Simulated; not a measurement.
Relaxed sheet of AlPF₂ (a trial structure of the chair type):

```
CELL_PARAMETERS angstrom
3.97264 0.00000 0.00000
-1.98632 3.44041 0.00000
0.00000 0.00000 32.00000
ATOMIC_POSITIONS crystal
Al 0.33333 0.66667 0.51252
P 0.66667 0.33333 0.48926
F 0.33333 0.66667 0.56435
F 0.66667 0.33333 0.43824
```

Computed with DFT PBE+D3(BJ), scalar-relativistic, plane waves, PAW. Plane waves to 420 eV, a k mesh through Γ of 9×9×1 on the computed 4-atom cell and Gaussian smearing (0.02 eV); no spin polarisation. The sheet is isolated along c (Coulomb cut-off).

Atoms relax at each strain; stress is positive in compression. Unstrained: gap 1.38 eV, thickness 4.035 Å.

**Question.** How does it respond to biaxial strain of -4, -2, +2, +4, +7 %?

**Answer.**
```tsv
strain (%)	ΔE (meV/cell)	σxx (N/m)	σyy (N/m)	gap	thickness (Å)
-4	82.7	2.61	2.61	1.07 eV	4.097
-2	19.9	1.22	1.22	1.26 eV	4.065
+2	18.8	-1.06	-1.06	1.44 eV	4.009
+4	72.0	-1.94	-1.94	1.44 eV	3.987
+7	206.2	-2.97	-2.97	1.36 eV	3.958
```

An odd mesh misses points on the zone edge, so a gap read on it can be too wide.

Wall times with 4 atoms in the input, where recorded: PBE+D3(BJ) cell relaxation, 57 s; PBE+D3(BJ) relaxation (5 runs), 83 s to 1.9 min each. They ran on one thread (processor not recorded). This isn't a like-for-like benchmark. The program was a development build.
